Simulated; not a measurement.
This K₂CaInC₆N₆ structure is the end of a relaxation. The cell was found from a structure generator's guess, not taken from experiment.

Level of theory: DFT PBE, scalar-relativistic, plane waves, PAW. Cutoff 420 eV, Γ-centred mesh, Gaussian smearing, no spin polarisation.

```cif
data_structure
_symmetry_space_group_name_H-M 'P 1'
_symmetry_Int_Tables_number 1
_cell_length_a 8.4000
_cell_length_b 8.4000
_cell_length_c 8.4000
_cell_angle_alpha 60.000
_cell_angle_beta 60.000
_cell_angle_gamma 60.000
_cell_volume 419.11
loop_
_atom_site_label
_atom_site_type_symbol
_atom_site_fract_x
_atom_site_fract_y
_atom_site_fract_z
_atom_site_occupancy
K1 K 0.25000 0.25000 0.25000 1
K2 K 0.75000 0.75000 0.75000 1
Ca1 Ca 0.00000 0.00000 0.00000 1
In1 In 0.50000 0.50000 0.50000 1
C1 C 0.78507 0.21493 0.21493 1
C2 C 0.21493 0.78507 0.21493 1
C3 C 0.21493 0.21493 0.78507 1
C4 C 0.21493 0.78507 0.78507 1
C5 C 0.78507 0.21493 0.78507 1
C6 C 0.78507 0.78507 0.21493 1
N1 N 0.68597 0.31403 0.31403 1
N2 N 0.31403 0.68597 0.31403 1
N3 N 0.31403 0.31403 0.68597 1
N4 N 0.31403 0.68597 0.68597 1
N5 N 0.68597 0.31403 0.68597 1
N6 N 0.68597 0.68597 0.31403 1
```

The zero of energy is the elements' standard structures at the same level (N₂ as a molecule); no fitted shifts are applied.

Problem. What space group does it have?

Solution. Fm-3m (No. 225). Conventional cell: a = 11.879 Å. Around K lie 12 C at 4.22 Å and 12 N at 4.27 Å (long against covalent radii, as for large ions); Ca is surrounded by 6 C at 2.55 Å; around In lie 6 N at 2.21 Å; C has 1 N at 1.18 Å, 1 Ca at 2.55 Å, 1 In at 3.39 Å, 4 C at 3.61 Å, 4 N at 4.04 Å and 4 K at 4.22 Å; N is surrounded by 1 C at 1.18 Å, 1 In at 2.21 Å, 4 N at 3.12 Å, 1 Ca at 3.73 Å, 4 C at 4.04 Å and 4 K at 4.27 Å.

Problem. How far does it lie from the elements in energy?

Solution. +0.13 eV/atom. It can't be a ground state, since the elements alone are lower.

Problem. Is it a metal?

Solution. Yes, bands cross the Fermi level on the 6×6×6 mesh.

Problem. From what recipe could a structure generator have reached it?

Solution. One such recipe: cyanide-bridged rock-salt net of two metals, 2 guest cations a cell (Fm-3m, No. 225). Other recipes can lead to the same cell.

The last run used a 6×6×6 mesh for its 16-atom cell and Gaussian smearing of 0.10 eV. An odd number of electrons in the primitive cell allows no gap without spin; a larger cell or a magnetic state could open one. The reference form of C is held partly by dispersion forces, which this level lacks. A structure relaxed within its symmetry needn't be a true minimum.

Wall-clock times with 16 atoms in the input, where recorded: PBE single point (3 runs), 9 to 41 s each; PBE cell relaxation (2 runs), 67 s to 1.7 min each. They ran on one thread of AMD EPYC 7R13 (Zen 3). Launch command: `dft run input.yaml --threads 1 --pin off --max-ram 2560MiB --backend cpu --events-out ev --progress --plain --runs-dir out`. This isn't a like-for-like benchmark. The hosts were shared with other jobs. The program was a development build.
